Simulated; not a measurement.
# Mo5S10 sheet: levels of theory

The task, for Mo5S10 sheet: compare levels of theory; the runs are relaxing the atoms and single point.

Program: an electronic-structure code. Level of theory: DFT PBE+D3(BJ), scalar-relativistic, plane waves, PAW, and further levels as typed in the inputs. These are calculated values, not measurements.

## Step 1: The system as given

The structure is hexagonal, space group P-6m2 (No. 187). The conventional cell has a = 3.160 Å, b = 3.160 Å, c = 43.730 Å, α = 90.00°, β = 90.00°, γ = 120.00°. S (site symmetry 3m) has 3 Mo at 2.40 Å as nearest neighbours. Mo (site symmetry 3m) is surrounded by 6 S at 2.40 Å. Mo (site symmetry -6m2) has 6 S at 2.40 Å as nearest neighbours.

Coordinates:

```
CELL_PARAMETERS angstrom
3.16000 0.00000 0.00000
-1.58000 2.73664 0.00000
0.00000 0.00000 43.73000
ATOMIC_POSITIONS crystal
S 0.66667 0.33333 0.18294
Mo 0.33333 0.66667 0.21873
S 0.66667 0.33333 0.25452
S 0.33333 0.66667 0.32358
Mo 0.66667 0.33333 0.35936
S 0.33333 0.66667 0.39515
S 0.66667 0.33333 0.46421
Mo 0.33333 0.66667 0.50000
S 0.66667 0.33333 0.53579
S 0.33333 0.66667 0.60485
Mo 0.66667 0.33333 0.64064
S 0.33333 0.66667 0.67642
S 0.66667 0.33333 0.74548
Mo 0.33333 0.66667 0.78127
S 0.66667 0.33333 0.81706
```

## Step 2: Relaxing the atoms: Mo5S10 sheet, no spin

File input.yaml:

```yaml
crystal:
  lattice:
    - [3.16, 0.0, 0.0]
    - [-1.58, 2.736640276, 0.0]
    - [0.0, 0.0, 43.73]
  atoms:
    - { symbol: S, position: [0.6666666667, 0.3333333333, 0.1829407729] }
    - { symbol: Mo, position: [0.3333333333, 0.6666666667, 0.2187285616] }
    - { symbol: S, position: [0.6666666667, 0.3333333333, 0.2545163503] }
    - { symbol: S, position: [0.3333333333, 0.6666666667, 0.3235764921] }
    - { symbol: Mo, position: [0.6666666667, 0.3333333333, 0.3593642808] }
    - { symbol: S, position: [0.3333333333, 0.6666666667, 0.3951520695] }
    - { symbol: S, position: [0.6666666667, 0.3333333333, 0.4642122113] }
    - { symbol: Mo, position: [0.3333333333, 0.6666666667, 0.5] }
    - { symbol: S, position: [0.6666666667, 0.3333333333, 0.5357877887] }
    - { symbol: S, position: [0.3333333333, 0.6666666667, 0.6048479305] }
    - { symbol: Mo, position: [0.6666666667, 0.3333333333, 0.6406357192] }
    - { symbol: S, position: [0.3333333333, 0.6666666667, 0.6764235079] }
    - { symbol: S, position: [0.6666666667, 0.3333333333, 0.7454836497] }
    - { symbol: Mo, position: [0.3333333333, 0.6666666667, 0.7812714384] }
    - { symbol: S, position: [0.6666666667, 0.3333333333, 0.8170592271] }
scf:
  occupations: { method: fixed }
  n_extra_bands: 6
output:
  forces: true
  stress: false
  write_density: true
  write_potential: true
  elf: true
  volumetric_format: npy
kpoints:
  mp_grid: { grid: [12, 12, 1] }
efield:
  axis: 3
  dipole_correction: true
hamiltonian:
  xc: pbe
  dispersion: d3bj
relax:
  f_tol: 0.005
  max_steps: 120
```

Command:

```console
$ dft run input.yaml --threads 4 --pin off --max-ram 11264MiB --backend cpu --events-out ev --progress --plain --runs-dir out
```

Standard output:

```text
Warning: RAYON_NUM_THREADS=4 ignored (pool sized by the plan → 4); use --threads N
scf.n_extra_bands = 6 over 65 filled bands (N_el = 130.0): the run solves 71 bands
Engine: dft, aarch64-unknown-linux-gnu
Pseudopotentials: kind: paw
Pseudopotential: S, paw, valence charge 6, recommended cutoff 420 eV (normal), S.paw
Pseudopotential: Mo, paw, valence charge 14, recommended cutoff 420 eV (normal), Mo.paw
Functional definition: PBE
  parameter kappa = 0.804
  parameter beta = 0.06672455060314922
  exchange = pbe_x(kappa = kappa, mu = beta*pi^2/3)
  correlation = pbe_c(beta = beta)
Crystal: 15 atoms, lattice volume = 378.168 Å³
Basis set: ecut = 420 eV, 7299 PW (Γ), exchange–correlation on 48×48×600 points (8 copies of the dense FFT grid, shifted against one another)
Bands: 71, of which v1, the nominal top of the filled ones, is band 65 counted from 1 (64 counted from 0)
Symmetry: 6 space group operations
k-points: 19 of 144 (time reversal used)
Non-local potential: S, projectors of the file, l = 0: 2, l = 1: 2, l = 2: 2
Non-local potential: Mo, projectors of the file, l = 0: 3, l = 1: 2, l = 2: 2, l = 3: 1
PAW form: soft (Blöchl's): semilocal exchange-correlation on the pseudo side does not see the compensation charge
PAW one-centre angular grid: S, 110 points (default); XC on 64 Gauss nodes
PAW one-centre angular grid: Mo, 590 points (default); XC on 64 Gauss nodes
Initial density: superposition of atomic densities (neutral atoms: chi_scale 0, normalization atom), corrected by the library's trained network
Initial wavefunctions: pseudopotential atomic-orbital guess
Functional: x = pbe(κ = 0.804, μ = 0.2195149727645171), c = pbe(β = 0.06672455060314922)
SCF iter   1: F=—  HF=-33819.903902 eV  |F-HF|=—  |Δ(HF+E_count)|=         —  Δρ=4.78e-3  dr2=1.09e-1  ethr=1.77e-3  p=0.000 e·Å  D=1.60e-13 V/Å  ΔV_dip=-0.00 eV  dr2_dipole=2.90e-8  V_vac-E_F(+/−)=5.14/5.14 eV  ⟨swp⟩=5.5  Hψ=5642  notcnv=0  defer=34
efield: sawtooth ramp at fractional position 0.9500 (placed from the atoms, in the widest stretch of the axis that holds none; the zero of the levels goes with the place), width 0.1000; the density the first Hamiltonian is built on has a dipole p = 0.000 e·Å; the dipole correction subtracts the counter field D = 1.60e-13 V/Å, which shifts the + side's vacuum level by -0.00 eV against the − side's; the planar-averaged density in the ramp window peaks in size at 5.0e-5 e/Å³
preconditioner: auto → Resta (q_TF=auto, 2.284 Å⁻¹)  ε∞=7.2  [insulator: Δε(μ)=0.936 eV  Ē_g=7.301 eV  n_scr=30 (ndim 8)  ℏωp=18.1 eV  f_vac=0.297  ε∞_Penn≈7.2  vacuum switching on, ρ_ref=3.9e-3 e/Å³]
SCF iter   2: F=—  HF=-33819.918836 eV  |F-HF|=—  |Δ(HF+E_count)|=   1.49e-2  Δρ=2.67e-3  dr2=8.17e-3  ethr=8.42e-5  p=-0.000 e·Å  D=-1.25e-5 V/Å  ΔV_dip=0.00 eV  dr2_dipole=3.75e-8  V_vac-E_F(+/−)=5.33/5.33 eV  ⟨swp⟩=2.8  Hψ=2331  notcnv=0  defer=70
density mixer auto → msr1: gapped (density of states about μ 0.17 of a free-electron gas's, 30 screened modes)
SCF iter   3: F=—  HF=-33819.927545 eV  |F-HF|=—  |Δ(HF+E_count)|=   8.71e-3  Δρ=1.36e-3  dr2=2.52e-3  ethr=6.29e-6  p=0.000 e·Å  D=2.60e-6 V/Å  ΔV_dip=-0.00 eV  dr2_dipole=4.39e-9  V_vac-E_F(+/−)=5.29/5.29 eV  ⟨swp⟩=2.4  Hψ=2176  notcnv=0  defer=76
SCF iter   4: F=—  HF=-33819.930953 eV  |F-HF|=—  |Δ(HF+E_count)|=   3.41e-3  Δρ=2.47e-4  dr2=5.21e-4  ethr=1.94e-6  p=-0.000 e·Å  D=-8.49e-6 V/Å  ΔV_dip=0.00 eV  dr2_dipole=2.21e-8  V_vac-E_F(+/−)=5.30/5.30 eV  ⟨swp⟩=3.1  Hψ=2301  notcnv=0  defer=77
SCF iter   5: F=—  HF=-33819.930459 eV  |F-HF|=—  |Δ(HF+E_count)|=   4.94e-4  Δρ=7.08e-5  dr2=4.12e-5  ethr=4.01e-7  p=-0.000 e·Å  D=-1.24e-7 V/Å  ΔV_dip=0.00 eV  dr2_dipole=7.17e-11  V_vac-E_F(+/−)=5.30/5.30 eV  ⟨swp⟩=2.2  Hψ=2100  notcnv=0  defer=60
SCF iter   6: F=—  HF=-33819.930463 eV  |F-HF|=—  |Δ(HF+E_count)|=   4.08e-6  Δρ=2.25e-5  dr2=5.14e-6  ethr=3.17e-8  p=0.000 e·Å  D=1.54e-6 V/Å  ΔV_dip=-0.00 eV  dr2_dipole=1.04e-9  V_vac-E_F(+/−)=5.30/5.30 eV  ⟨swp⟩=2.6  Hψ=2153  notcnv=0  defer=63
SCF iter   7: F=—  HF=-33819.930462 eV  |F-HF|=—  |Δ(HF+E_count)|=   6.68e-7  Δρ=8.45e-6  dr2=7.94e-7  ethr=3.95e-9  p=-0.000 e·Å  D=-2.73e-6 V/Å  ΔV_dip=0.00 eV  dr2_dipole=1.86e-9  V_vac-E_F(+/−)=5.30/5.30 eV  ⟨swp⟩=2.1  Hψ=2046  notcnv=0  defer=61
SCF iter   8: F=—  HF=-33819.930462 eV  |F-HF|=—  |Δ(HF+E_count)|=   3.87e-8  Δρ=6.24e-6  dr2=6.95e-7  ethr=4.81e-10  p=0.000 e·Å  D=2.79e-6 V/Å  ΔV_dip=-0.00 eV  dr2_dipole=2.49e-9  V_vac-E_F(+/−)=5.30/5.30 eV  ⟨swp⟩=11.2  Hψ=12020  notcnv=0
SCF iter   9: F=-33819.930462 eV  HF=-33819.930462 eV  |F-HF|=2.25e-8  |Δ(HF+E_count)|=   6.13e-8  Δρ=2.02e-6  dr2=3.91e-8  ethr=4.81e-10  p=-0.000 e·Å  D=-4.74e-8 V/Å  ΔV_dip=0.00 eV  dr2_dipole=1.22e-13  V_vac-E_F(+/−)=5.30/5.30 eV  ⟨swp⟩=10.3  Hψ=10943  notcnv=0
SCF 1 converged in 9 iterations: F = -33819.930462 eV  dr2 = 3.91e-8
relax step   1: F+E_penalty+E_count = -33819.93046208 eV  Δ(F+E_penalty+E_count) = +0.000e0 eV  max|allowed force component| = 3.346e-2 eV/Å  Δτ_max = 0.0000 Å  (9 SCF iters, dr2 threshold 6.25e-7 eV, accepted)
[... 18 lines left out ...]
relax step   2: F+E_penalty+E_count = -33819.93521659 eV  Δ(F+E_penalty+E_count) = -4.755e-3 eV  max|allowed force component| = 6.141e-2 eV/Å  Δτ_max = 0.1575 Å  (11 SCF iters, accepted)
[... 15 lines left out ...]
relax step   3: F+E_penalty+E_count = -33819.93804912 eV  Δ(F+E_penalty+E_count) = -2.833e-3 eV  max|allowed force component| = 6.967e-2 eV/Å  Δτ_max = 0.1723 Å  (10 SCF iters, dr2 threshold 2.36e-7 eV, accepted)
[... 12 lines left out ...]
relax step   4: F+E_penalty+E_count = -33819.94137196 eV  Δ(F+E_penalty+E_count) = -3.323e-3 eV  max|allowed force component| = 2.309e-2 eV/Å  Δτ_max = 0.0802 Å  (8 SCF iters, dr2 threshold 4.85e-6 eV, accepted)
[... 12 lines left out ...]
relax step   5: F+E_penalty+E_count = -33819.94146401 eV  Δ(F+E_penalty+E_count) = -9.205e-5 eV  max|allowed force component| = 1.565e-3 eV/Å  Δτ_max = 0.0124 Å  (8 SCF iters, accepted)
NSCF: frozen V_eff on 19 k-points
the band table was solved once a step of the walk had ended and its energy, with any forces and stress, was formed, with the checks that follow a solve (7281 applications of the Hamiltonian). They found nothing against the state; the energy, forces and stress were not computed again (output.eigenvalues in the input reference)
SCF converged after 8 iterations
Stability not checked: this state was not tested for a lower state beside it, because the mixer in use, unlike msr1, does not test its closes by its own steps (another_mixer; see scf.mixing.algorithm and scf.lower_state_search)
Free energy (F): -33819.941464 eV
Harris-Foulkes:  -33819.941464 eV  (|F-HF|=7.71e-10)
Internal energy: -33819.941464 eV  (E = F + TS)
E sigma→0 (E₀):  -33819.941464 eV
Fermi energy:    6.226374 eV
Dipole field:    D = 0.000001 V/Å  (p = 0.000003 e·Å, saw-weighted, corrected)
Work function:   Φ+ = 5.2227 eV   Φ− = 5.2228 eV
Levels:          The Fermi level and band energies are counted from a zero that moves with the ramp; work functions are not
--- Per-component energies (eV) ---
  E_band       = -1394.989035
  E_kinetic    = 3283.392230
  E_local      = -138727.238977  (includes V_loc(G=0)·N_el)
  E_nonlocal   = 996.139549
  E_hartree    = 67923.338169
  E_xc         = -1893.980613
  E_vxc        = -2027.039521  (∫ρ·V_xc dr)
  E_paw        = -22007.832533  (= ΣΔE_a)
  E_vpaw       = -766.935445  (= ΣTr[D̂ρ^β])
  E_aug_tail   = 0.000201  (compensation charges beyond the density's cutoff)
  E_efield     = 0.000000  (sawtooth field / dipole correction)
  E_vefield    = 0.000000  (∫n·V_field dr)
  E_ewald      = 56612.395602
  E_disp       = -6.155092  (pairwise vdW)
  E_smearing   = -0.000000  (= −TS)
  E_closure    = -0.000000  (closes the sum)
  Σ components = -33819.941464   (vs F -33819.941464, Δ=0.00e0)
--- Forces (eV/Å), atoms counted from 1 ---
  atom   1  S      0.00000000    -0.00000000     0.00057671
  atom   2  Mo     0.00000000    -0.00000000    -0.00011250
  atom   3  S      0.00000000    -0.00000000    -0.00094549
  atom   4  S      0.00000000     0.00000000     0.00156486
  atom   5  Mo    -0.00000000     0.00000000     0.00019227
  atom   6  S     -0.00000000     0.00000000    -0.00076469
  atom   7  S      0.00000000    -0.00000000     0.00086871
  atom   8  Mo    -0.00000000     0.00000000    -0.00000385
  atom   9  S      0.00000000    -0.00000000    -0.00088330
  atom  10  S      0.00000000     0.00000000     0.00078024
  atom  11  Mo     0.00000000     0.00000000    -0.00018700
  atom  12  S      0.00000000     0.00000000    -0.00155652
  atom  13  S     -0.00000000    -0.00000000     0.00093647
  atom  14  Mo     0.00000000     0.00000000     0.00011029
  atom  15  S      0.00000000    -0.00000000    -0.00057617
  max |Σ_I F_I| component: 1.05e-8 eV/Å
--- Band table (eV; the first three rows and the last of 19) ---
  k-point 0: bands = ["-55.3213", "-55.3212", "-55.3212", "-55.3186", "-55.3186", "-29.4751", "-29.4749", "-29.4749", "-29.4719", "-29.4719", "-29.2443", "-29.2443", "-29.2442", "-29.2442", "-29.2442", "-29.2442", "-29.2397", "-29.2397", "-29.2397", "-29.2397", "-8.8387", "-8.7781", "-8.6926", "-8.6039", "-8.5413", "-7.6045", "-7.4823", "-7.3399", "-7.2151", "-7.1316", "-0.7361", "-0.5390", "-0.2557", "0.0534", "0.3010", "2.7296", "2.8929", "2.8929", "2.8987", "2.8987", "2.9048", "2.9048", "2.9208", "2.9208", "2.9209", "2.9209", "3.1195", "3.6320", "3.9986", "3.9986", "4.0150", "4.0150", "4.0347", "4.0347", "4.0511", "4.0511", "4.0556", "4.0556", "4.1874", "4.7412", "5.1374", "5.6002", "5.9053", "6.1101", "6.2264", "8.2963", "8.2963", "8.3003", "8.3003", "8.3108", "8.3108"]
[... 3 lines left out ...]
--- Relaxed structure (5 steps of the walk, 5 accepted, 0 SCFs on fresh bases) ---
  F+E_penalty+E_count = -33819.94146401 eV   max|allowed force component| = 1.565e-3 eV/Å
  atoms:
    - { symbol: S, position: [0.6666666666666667, 0.33333333333333337, 0.18780170849618188] }
    - { symbol: Mo, position: [0.33333333333333337, 0.6666666666666667, 0.22358514626543718] }
    - { symbol: S, position: [0.6666666666666667, 0.33333333333333337, 0.2593314699281612] }
    - { symbol: S, position: [0.33333333333333337, 0.6666666666666667, 0.32611865172486176] }
    - { symbol: Mo, position: [0.6666666666666667, 0.33333333333333337, 0.36184742141432263] }
    - { symbol: S, position: [0.33333333333333337, 0.6666666666666667, 0.39757505061338183] }
    - { symbol: S, position: [0.6666666666666667, 0.33333333333333337, 0.46427320303991715] }
    - { symbol: Mo, position: [0.33333333333333337, 0.6666666666666667, 0.5000002112941648] }
    - { symbol: S, position: [0.6666666666666667, 0.33333333333333337, 0.5357272201715081] }
    - { symbol: S, position: [0.33333333333333337, 0.6666666666666667, 0.6024246304816298] }
    - { symbol: Mo, position: [0.6666666666666667, 0.33333333333333337, 0.6381522600947508] }
    - { symbol: S, position: [0.33333333333333337, 0.6666666666666667, 0.6738810298616068] }
    - { symbol: S, position: [0.6666666666666667, 0.33333333333333337, 0.7406686374320014] }
    - { symbol: Mo, position: [0.33333333333333337, 0.6666666666666667, 0.7764149607950608] }
    - { symbol: S, position: [0.6666666666666667, 0.33333333333333337, 0.8121983983870139] }
```

It took 98 s on 4 threads of Arm Neoverse V1, shared host; peak memory 1.2 GiB.

Step by step:

```
step  energy from step 1 (eV/cell)  largest force component (eV/Å)
   1                        0.0000                          0.0335
   2                       -0.0048                          0.0614
   3                       -0.0076                          0.0697
   4                       -0.0109                          0.0231
   5                       -0.0110                          0.0016
```

Step 1 is the start.

Density in a lattice plane of the grid's cell (edges 3.16 and 43.73 Å, at 0.333 of the third edge), which holds S and Mo.

Values in e/Å³, 12 rows by 6 columns:
```
0.00 0.00 0.00 0.00 0.00 0.00
0.11 0.04 0.11 0.40 0.64 0.40
0.44 0.21 0.45 1.11 0.90 1.08
0.45 0.57 0.46 0.31 0.28 0.30
0.14 0.20 0.14 0.07 0.05 0.07
0.50 0.97 0.56 0.27 0.25 0.27
0.14 0.20 0.14 0.07 0.05 0.07
0.45 0.57 0.46 0.31 0.28 0.30
0.44 0.21 0.45 1.11 0.90 1.08
0.11 0.04 0.11 0.40 0.64 0.40
0.00 0.00 0.00 0.00 0.00 0.00
0.00 0.00 0.00 0.00 0.00 0.00
```
Columns run along the first of these edges and rows up along the second, over one cell in 6 and 12 even steps from the bottom left corner. Atoms in the plane (fractional): S at (0.67, 0.19), S at (0.67, 0.26), Mo at (0.67, 0.36), S at (0.67, 0.46), S at (0.67, 0.54), Mo at (0.67, 0.64), S at (0.67, 0.74), S at (0.67, 0.81).

ELF in the same plane.

Values, 12 rows by 6 columns:
```
0.00 0.00 0.00 0.00 0.00 0.00
0.52 0.05 0.51 0.91 0.95 0.90
0.64 0.18 0.63 0.78 0.33 0.77
0.69 0.75 0.67 0.30 0.19 0.29
0.46 0.68 0.45 0.08 0.03 0.08
0.22 0.42 0.25 0.18 0.19 0.18
0.46 0.68 0.45 0.08 0.03 0.08
0.69 0.75 0.67 0.30 0.19 0.29
0.64 0.18 0.63 0.78 0.33 0.77
0.52 0.05 0.51 0.91 0.95 0.90
0.00 0.00 0.00 0.00 0.00 0.00
0.00 0.00 0.00 0.00 0.00 0.00
```
Columns run along the first of these edges and rows up along the second, over one cell in 6 and 12 even steps from the bottom left corner. Atoms in the plane (fractional): S at (0.67, 0.19), S at (0.67, 0.26), Mo at (0.67, 0.36), S at (0.67, 0.46), S at (0.67, 0.54), Mo at (0.67, 0.64), S at (0.67, 0.74), S at (0.67, 0.81).

Both are smooth fields of the valence electrons: close to the nuclei they are not physical.

The highest ELF values outside the cores: 0.95 beside S, off the lines to its neighbours, 0.9 Å from S; 0.87 on the S–Mo line, 0.8 Å from S; 0.86 in the shell around S, 0.8 Å from S.

## Step 3: Single point: LDA

It takes the final geometry of step 2.

File input.yaml:

```yaml
crystal:
  lattice:
    - [3.16, 0.0, 0.0]
    - [-1.58, 2.736640276, 0.0]
    - [0.0, 0.0, 43.73]
  atoms:
    - { symbol: S, position: [0.6666666667, 0.3333333333, 0.1878017085] }
    - { symbol: Mo, position: [0.3333333333, 0.6666666667, 0.2235851463] }
    - { symbol: S, position: [0.6666666667, 0.3333333333, 0.2593314699] }
    - { symbol: S, position: [0.3333333333, 0.6666666667, 0.3261186517] }
    - { symbol: Mo, position: [0.6666666667, 0.3333333333, 0.3618474214] }
    - { symbol: S, position: [0.3333333333, 0.6666666667, 0.3975750506] }
    - { symbol: S, position: [0.6666666667, 0.3333333333, 0.464273203] }
    - { symbol: Mo, position: [0.3333333333, 0.6666666667, 0.5000002113] }
    - { symbol: S, position: [0.6666666667, 0.3333333333, 0.5357272202] }
    - { symbol: S, position: [0.3333333333, 0.6666666667, 0.6024246305] }
    - { symbol: Mo, position: [0.6666666667, 0.3333333333, 0.6381522601] }
    - { symbol: S, position: [0.3333333333, 0.6666666667, 0.6738810299] }
    - { symbol: S, position: [0.6666666667, 0.3333333333, 0.7406686374] }
    - { symbol: Mo, position: [0.3333333333, 0.6666666667, 0.7764149608] }
    - { symbol: S, position: [0.6666666667, 0.3333333333, 0.8121983984] }
scf:
  occupations: { method: fixed }
  n_extra_bands: 6
output:
  eigenvalues: true
kpoints:
  mp_grid: { grid: [12, 12, 1] }
efield:
  axis: 3
  dipole_correction: true
hamiltonian:
  xc: lda
```

Command:

```console
$ dft run input.yaml --threads 4 --pin off --max-ram 11264MiB --backend cpu --events-out ev --progress --plain --runs-dir out
```

Standard output, cut to the lines that bear on the results:

```text
Warning: RAYON_NUM_THREADS=4 ignored (pool sized by the plan → 4); use --threads N
scf.n_extra_bands = 6 over 65 filled bands (N_el = 130.0): the run solves 71 bands
[...]
Pseudopotentials: kind: paw
Pseudopotential: S, paw, valence charge 6, recommended cutoff 420 eV (normal), S.paw
Pseudopotential: Mo, paw, valence charge 14, recommended cutoff 420 eV (normal), Mo.paw
Functional definition: SPW92
[...]
Crystal: 15 atoms, lattice volume = 378.168 Å³
Basis set: ecut = 420 eV, 7299 PW (Γ)
Bands: 71, of which v1, the nominal top of the filled ones, is band 65 counted from 1 (64 counted from 0)
Symmetry: 6 space group operations
k-points: 19 of 144 (time reversal used)
[...]
SCF iter   1: F=—  HF=-32924.224850 eV  |F-HF|=—  |Δ(HF+E_count)|=         —  Δρ=6.52e-3  dr2=1.75e-1  ethr=1.77e-3  p=0.000 e·Å  D=1.42e-8 V/Å  ΔV_dip=-0.00 eV  dr2_dipole=3.28e-8  V_vac-E_F(+/−)=5.26/5.26 eV  ⟨swp⟩=5.8  Hψ=5770  notcnv=0  defer=45
[...]
density mixer auto → msr1: gapped (density of states about μ 0.19 of a free-electron gas's, 30 screened modes)
[...]
SCF iter   9: F=-32924.218441 eV  HF=-32924.218441 eV  |F-HF|=4.49e-8  |Δ(HF+E_count)|=   8.16e-8  Δρ=2.39e-6  dr2=6.78e-8  ethr=7.69e-11  p=-0.000 e·Å  D=-1.66e-7 V/Å  ΔV_dip=0.00 eV  dr2_dipole=6.40e-13  V_vac-E_F(+/−)=5.44/5.44 eV  ⟨swp⟩=10.2  Hψ=5190  notcnv=0
[...]
SCF converged after 9 iterations
Free energy (F): -32924.218441 eV
[...]
E sigma→0 (E₀):  -32924.218441 eV
Fermi energy:    6.007392 eV
Dipole field:    D = 0.000001 V/Å  (p = 0.000001 e·Å, saw-weighted, corrected)
Work function:   Φ+ = 5.4361 eV   Φ− = 5.4361 eV
Levels:          The Fermi level and band energies are counted from a zero that moves with the ramp; work functions are not
[...]
--- Band table (eV; the first three rows and the last of 19) ---
[...]
```

It took 19 s on 4 threads of Arm Neoverse V1, shared host; peak memory 1 GiB.

## Step 4: Single point: PBE

It takes the final geometry of step 2.

input.yaml: that of step 3 with these lines changed.

```diff
@@ -32,2 +32,2 @@
 hamiltonian:
-  xc: lda
+  xc: pbe
```

Command:

```console
$ dft run input.yaml --threads 4 --pin off --max-ram 11264MiB --backend cpu --events-out ev --progress --plain --runs-dir out
```

Standard output, cut to the lines that bear on the results:

```text
Warning: RAYON_NUM_THREADS=4 ignored (pool sized by the plan → 4); use --threads N
scf.n_extra_bands = 6 over 65 filled bands (N_el = 130.0): the run solves 71 bands
[...]
Pseudopotentials: kind: paw
Pseudopotential: S, paw, valence charge 6, recommended cutoff 420 eV (normal), S.paw
Pseudopotential: Mo, paw, valence charge 14, recommended cutoff 420 eV (normal), Mo.paw
Functional definition: PBE
[...]
Crystal: 15 atoms, lattice volume = 378.168 Å³
Basis set: ecut = 420 eV, 7299 PW (Γ)
Bands: 71, of which v1, the nominal top of the filled ones, is band 65 counted from 1 (64 counted from 0)
Symmetry: 6 space group operations
k-points: 19 of 144 (time reversal used)
[...]
SCF iter   1: F=—  HF=-33813.761135 eV  |F-HF|=—  |Δ(HF+E_count)|=         —  Δρ=4.81e-3  dr2=1.20e-1  ethr=1.77e-3  p=0.000 e·Å  D=1.42e-8 V/Å  ΔV_dip=-0.00 eV  dr2_dipole=3.22e-9  V_vac-E_F(+/−)=5.04/5.04 eV  ⟨swp⟩=5.5  Hψ=5638  notcnv=0  defer=36
[...]
density mixer auto → msr1: gapped (density of states about μ 0.19 of a free-electron gas's, 30 screened modes)
[...]
SCF iter  10: F=-33813.786480 eV  HF=-33813.786480 eV  |F-HF|=2.47e-8  |Δ(HF+E_count)|=   1.19e-8  Δρ=1.61e-6  dr2=2.89e-8  ethr=7.69e-11  p=-0.000 e·Å  D=-2.47e-7 V/Å  ΔV_dip=0.00 eV  dr2_dipole=2.51e-12  V_vac-E_F(+/−)=5.22/5.22 eV  ⟨swp⟩=10.5  Hψ=3880  notcnv=0
[...]
SCF converged after 10 iterations
Free energy (F): -33813.786480 eV
[...]
E sigma→0 (E₀):  -33813.786480 eV
Fermi energy:    6.226191 eV
Dipole field:    D = 0.000001 V/Å  (p = 0.000003 e·Å, saw-weighted, corrected)
Work function:   Φ+ = 5.2223 eV   Φ− = 5.2223 eV
Levels:          The Fermi level and band energies are counted from a zero that moves with the ramp; work functions are not
[...]
--- Band table (eV; the first three rows and the last of 19) ---
[...]
```

It took 19 s on 4 threads of Arm Neoverse V1, shared host; peak memory 1.1 GiB.

(Continued in part 2 of 2.)
